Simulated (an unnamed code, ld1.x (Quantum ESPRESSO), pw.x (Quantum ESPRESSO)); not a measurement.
**Mn (Z = 25) (bcc): variants of one ultrasoft potential in the solid**

- Element: Mn (Z = 25)
- Generator: ld1.x (Quantum ESPRESSO) 7.5
- Type: ultrasoft
- Functional: PBE
- Relativity: scalar-relativistic
- Frozen core: [Ar]
- Valence charge: 7
- Reference configuration: 3d5 4s2 4p0
- Partial waves: 4s (bound): rcut 2.85, rcutus 3.05 bohr; 4s channel at 0.05 Ry: rcut 2.85, rcutus 3.05 bohr; 4p (bound, empty): rcut 2.60, rcutus 2.95 bohr; 4p channel at 4.4 Ry: rcut 2.60, rcutus 2.95 bohr; 3d (bound): rcut 1.65, rcutus 1.80 bohr; 3d channel at -0.15 Ry: rcut 1.65, rcutus 1.80 bohr
- Local potential: all-electron potential smoothed inside 2.35 bohr (lloc = -1)
- Core correction: none
- Augmentation charge: PSQ, inside the norm-conserving radii

Crystal test: bcc Mn in pw.x 7.5, no spin, 16³ k-points, Fermi–Dirac smearing 0.01 Ry, cutoffs set for each file from its atomic test. The reference is all-electron LAPW (unnamed code) with the same functional, mesh and smearing; V0 and B0 come from Birch–Murnaghan fits to the pressures at five volumes. Errors are pseudo minus all-electron; Δ is the rms difference of the E(V) curves that follow from these fits, minima aligned, over ±6 % about the mean V0. Mesh and smearing are coarse, so the numbers serve the comparison and aren't converged zero-temperature values; the lattice is a test structure that the element need not adopt. Spin polarisation and strong correlation are left out, which matters for this element.

All-electron: a0 = 2.787 Å (V0 = 10.82 Å³/atom), B0 = 273.1 GPa.

Base: The largest radius (3.05 bohr) exceeds half the bond length (2.28 bohr), so the spheres overlap, which is one possible source of error among others. This is a poor potential for the solid. Atomic configuration tests: test run stopped at test 5 of 7 (negative rho), 1 before it not solved.

1 further variants are left out: they gave no file fit for a test, a broken result, the same result as the base, or pressures whose basis-set error rivals the error shown.

A dash in a converged row means that the minimum lies outside the volumes sampled.

```csv
change,cutoffs (Ry),pw.x,mean pressure error (GPa)
base,60/480,converged,+57.88
"all radii scaled by about 1.35 (s 4.12, p 3.98, d 2.44 bohr, rcut 3.86/3.52/2.24); local potential all-electron potential smoothed inside 3.18 bohr (lloc = -1)",40/320,failed (cdiaghg: S matrix not positive definite),–
"waves 4p (bound): rcut 2.60, rcutus 3.58 bohr; 4p channel at 4.4 Ry: rcut 2.60, rcutus 3.58 bohr",60/480,failed: no self-consistency to 1e-9 Ry within 70 iterations,–
"waves 4s (bound): rcut 2.16, rcutus 2.30 bohr; 4s channel at 0.05 Ry: rcut 2.16, rcutus 2.30 bohr",60/480,converged,+52.74
```

Problem. Give the row for: wave 4p channel at 4.4 Ry: rcut 2.60, rcutus 2.95 bohr becomes 4p channel at 5.23 Ry: rcut 2.60, rcutus 2.95 bohr.

Solution. pw.x: converged; mean pressure error (GPa): +57.48.

Cost: 5 of the runs behind this took 1.3 to 1.6 s of wall time each (median 1.4 s), on one thread of Arm Neoverse V1. The hosts were shared with other jobs, which can slow a run.
